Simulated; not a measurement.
Computed with an electronic-structure code, DFT PBE, scalar-relativistic, plane waves, PAW. Settings: cutoff 420 eV, Γ-centred meshes spaced at most about 0.3 Å⁻¹ (2π included), Gaussian smearing. No spin polarisation.

Each guess is relaxed in cell and atoms at zero pressure, on a coarse mesh first where it starts far from rest and then on a converged one. The steps can't lower the symmetry of the start, but it can rise. Energies are static (0 K, no zero-point motion).

Two unrelaxed guesses for Zn2CdTe3:

A.

```
Zn Cd Te
1.0
     4.18414    0.00000    0.00000
    -2.09207    3.62357    0.00000
     0.00000    0.00000   20.71266
Zn Cd Te
4 2 6
Direct
  0.33333 0.66667 0.00035
  0.33333 0.66667 0.66701
  0.66667 0.33333 0.16701
  0.66667 0.33333 0.50035
  0.33333 0.66667 0.33368
  0.66667 0.33333 0.83368
  0.33333 0.66667 0.12465
  0.33333 0.66667 0.45799
  0.33333 0.66667 0.79132
  0.66667 0.33333 0.29132
  0.66667 0.33333 0.62465
  0.66667 0.33333 0.95799
```

B.

```
Zn Cd Te
1.0
     4.19869    0.00000    0.00000
    -2.09935    3.63617    0.00000
     0.00000    0.00000   10.28465
Zn Cd Te
2 1 3
Direct
  0.00000 0.00000 0.00000
  0.66667 0.33333 0.33333
  0.33333 0.66667 0.66667
  0.00000 0.00000 0.75000
  0.33333 0.66667 0.41667
  0.66667 0.33333 0.08333
```

**Question.** Where do they end, and which end is lower?

**Answer.** B ends lower, by 5 meV/atom. A: P6_3mc at 26.2 Å³/atom → P6_3mc at 31.7 Å³/atom; B: P3m1 at 26.2 Å³/atom → P3m1 at 31.7 Å³/atom. Counting Te atoms around Cd and Zn (those within 1.25 times the shortest such distance or 1.15 times the sum of covalent radii, 1.27 where that leaves under three), the end of A and the end of B both have Zn 4, Cd 4. End of A. Conventional cell: a = 4.457 Å, c = 22.111 Å. Zn on its first site is surrounded by 4 Te at 2.69–2.71 Å; Cd has 4 Te at 2.81–2.85 Å; Te on its first site is surrounded by 4 Zn at 2.69–2.71 Å; 3 more sites not described. End of B. Conventional cell: a = 4.467 Å, c = 11.001 Å. Zn on its first site is surrounded by 4 Te at 2.67–2.71 Å; Cd is surrounded by 4 Te at 2.81–2.85 Å; Te on its first site is surrounded by 1 Zn at 2.67 Å and 3 Cd at 2.81 Å; 3 more sites not described.

Ends held by symmetry can be saddle points. These runs have no spin–orbit coupling, which can matter for Te.
